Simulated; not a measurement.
Input

```yaml
crystal:
  lattice:
    - [0.0, 1.830112495, 1.830112495]
    - [1.830112495, 0.0, 1.830112495]
    - [1.830112495, 1.830112495, 0.0]
  atoms:
    - { symbol: Cu, position: [0.0, 0.0, 0.0] }
hamiltonian:
  xc: revpbe
  pseudopotentials:
    kind: paw_fr
    paw:
      Cu: "pseudopotentials/Cu.paw"
basis:
  ecutwfc: 420
  fft_grid_basis: typed
kpoints:
  mp_grid: { grid: [15, 15, 15], shift: [0, 0, 0] }
magnetization:
  noncollinear: true
  spin_orbit: true
scf:
  occupations: { method: fermi_dirac, width: 0.1 }
```

Output

```
Engine: dft, x86_64-unknown-linux-gnu
Pseudopotentials: kind: paw_fr
Pseudopotential: Cu, paw_fr, valence charge 19, recommended cutoff 420 eV (normal) 
Functional definition: revPBE
  parameter kappa = 1.245
  parameter beta = 0.06672455060314922
  exchange = pbe_x(kappa = kappa, mu = beta*pi^2/3)
  correlation = pbe_c(beta = beta)
non-collinear run that drives no moment, with spin-orbit: no starting moment large enough to seed its density (crystal.atoms[].spin), no starting occupations that ask for one, no magnetisation constraint and no magnetic field, so the semilocal B_xc is pinned to zero
Crystal: 1 atoms, lattice volume = 12.259 Å³
Basis set: ecut = 420 eV, 259 PW (Γ)
Bands: 28, of which v1, the nominal top of the filled ones, is band 19 counted from 1 (18 counted from 0)
Symmetry: 48 space group operations + 48 with time reversal
Magnetic group: BNS 225.117 (UNI 1619), of the structure as read, at distance tolerance 2.3e-5 Å
k-points: 120 of 3375
Projection manifold: j_resolved (fully-relativistic pseudo-atomic orbitals)
Non-local potential: Cu, projectors of the file, l = 0: 3, l = 1: 4, l = 2: 6, l = 3: 2
PAW form: soft (Blöchl's): semilocal exchange-correlation on the pseudo side does not see the compensation charge
PAW frozen core: Cu, regenerated for the run's functional, and the local potential with it (the file was generated under x = pbe(κ = 0.804, μ = 0.2195149727645171), c = pbe(β = 0.06672455060314922))
PAW one-centre angular grid: Cu, 590 points (default); XC on 64 Gauss nodes
Initial density: superposition of atomic densities (chi_scale 0.1, normalization cell)
Initial wavefunctions: pseudopotential atomic-orbital guess
Functional: x = revpbe(κ = 1.245, μ = 0.2195149727645171), c = pbe(β = 0.06672455060314922)
SCF iter   1: F=—  HF=-6630.070414 eV  |F-HF|=—  |Δ(HF+E_count)|=         —  Δρ=2.46e-1  dr2=4.62e0  dr2_m=0.00e0 (ungated)  ethr=3.10e-3  |M|=0.00e0 ∫|m|=0.00e0 μB  |m|>n=0.0e0 m-floor=0.0e0 τ_xc=0.0e0  β_m=0.30  ⟨swp⟩=6.0  Hψ=7565  notcnv=0  defer=60
SCF iter   2: F=—  HF=-6629.465475 eV  |F-HF|=—  |Δ(HF+E_count)|=   6.05e-1  Δρ=8.20e-2  dr2=3.41e-1  dr2_m=0.00e0 (ungated)  ethr=3.10e-3  |M|=0.00e0 ∫|m|=0.00e0 μB  |m|>n=0.0e0 m-floor=0.0e0 τ_xc=0.0e0  β_m=0.27  ⟨swp⟩=2.9  Hψ=3824  notcnv=0  defer=332
SCF iter   3: F=—  HF=-6629.270574 eV  |F-HF|=—  |Δ(HF+E_count)|=   1.95e-1  Δρ=2.22e-2  dr2=5.45e-2  dr2_m=0.00e0 (ungated)  ethr=1.79e-3  |M|=0.00e0 ∫|m|=0.00e0 μB  |m|>n=0.0e0 m-floor=0.0e0 τ_xc=0.0e0  β_m=0.44  ⟨swp⟩=2.2  Hψ=3117  notcnv=0  defer=330
SCF iter   4: F=—  HF=-6629.246640 eV  |F-HF|=—  |Δ(HF+E_count)|=   2.39e-2  Δρ=7.55e-3  dr2=5.62e-3  dr2_m=0.00e0 (ungated)  ethr=2.87e-4  |M|=0.00e0 ∫|m|=0.00e0 μB  |m|>n=0.0e0 m-floor=0.0e0 τ_xc=0.0e0  β_m=0.66  ⟨swp⟩=3.0  Hψ=2725  notcnv=0  defer=330
SCF iter   5: F=—  HF=-6629.245413 eV  |F-HF|=—  |Δ(HF+E_count)|=   1.23e-3  Δρ=7.69e-4  dr2=2.13e-5  dr2_m=0.00e0 (ungated)  ethr=2.96e-5  |M|=0.00e0 ∫|m|=0.00e0 μB  |m|>n=0.0e0 m-floor=0.0e0 τ_xc=0.0e0  β_m=0.83  ⟨swp⟩=1.4  Hψ=1700  notcnv=0  defer=330
SCF iter   6: F=—  HF=-6629.245427 eV  |F-HF|=—  |Δ(HF+E_count)|=   1.40e-5  Δρ=2.28e-4  dr2=3.45e-6  dr2_m=0.00e0 (ungated)  ethr=1.12e-7  |M|=0.00e0 ∫|m|=0.00e0 μB  |m|>n=0.0e0 m-floor=0.0e0 τ_xc=0.0e0  β_m=0.92  ⟨swp⟩=2.0  Hψ=2216  notcnv=0  defer=330
SCF iter   7: F=-6629.245427 eV  HF=-6629.245427 eV  |F-HF|=7.85e-9  |Δ(HF+E_count)|=   3.24e-7  Δρ=1.27e-5  dr2=1.12e-8  dr2_m=0.00e0 (ungated)  ethr=5.26e-10  |M|=0.00e0 ∫|m|=0.00e0 μB  |m|>n=0.0e0 m-floor=0.0e0 τ_xc=0.0e0  ⟨swp⟩=2.0  Hψ=4788  notcnv=0
SCF 1 converged in 7 iterations: F = -6629.245427 eV  dr2 = 1.12e-8
SCF converged after 7 iterations
Magnetization: |M| = 0.0000 μB,  M = (+0.0000, +0.0000, +0.0000) μB
Absolute magnetization: 0.0000 μB (∫|m|)
  site 0: m = (+0.0000, +0.0000, +0.0000) μB, |m| = 0.0000 μB  (R = 1.07 Å)
Free energy (F): -6629.245427 eV
Harris-Foulkes:  -6629.245427 eV  (|F-HF|=7.85e-9)
Internal energy: -6629.234469 eV  (E = F + TS)
E sigma→0 (E₀):  -6629.239948 eV
Entropy (-TS):   -0.010958 eV (-10.958 meV/atom)
Fermi energy:    16.166278 eV
--- Per-component energies (eV) ---
  E_band       = -371.129278
  E_kinetic    = 299.340576
  E_local      = -4118.629331  (includes V_loc(G=0)·N_el)
  E_nonlocal   = 389.324468
  E_hartree    = 1812.907582
  E_xc         = -89.307064
  E_vxc        = -115.105216  (∫ρ·V_xc dr)
  E_paw        = -1667.117589  (= ΣΔE_a)
  E_vpaw       = -451.866181  (= ΣTr[D̂ρ^β])
  E_aug_tail   = 0.000281  (compensation charges beyond the density's cutoff)
  E_ewald      = -3255.723390
  E_core_change = -0.030003  (= ΣΔE_core)
  E_smearing   = -0.010958  (= −TS)
  E_closure    = -0.000000  (closes the sum)
  Σ components = -6629.245427   (vs F -6629.245427, Δ=0.00e0)
```

Time and hardware: a run of the calculation behind this took 2.5 s of wall time on 4 threads (processor not recorded). The program was a development build.
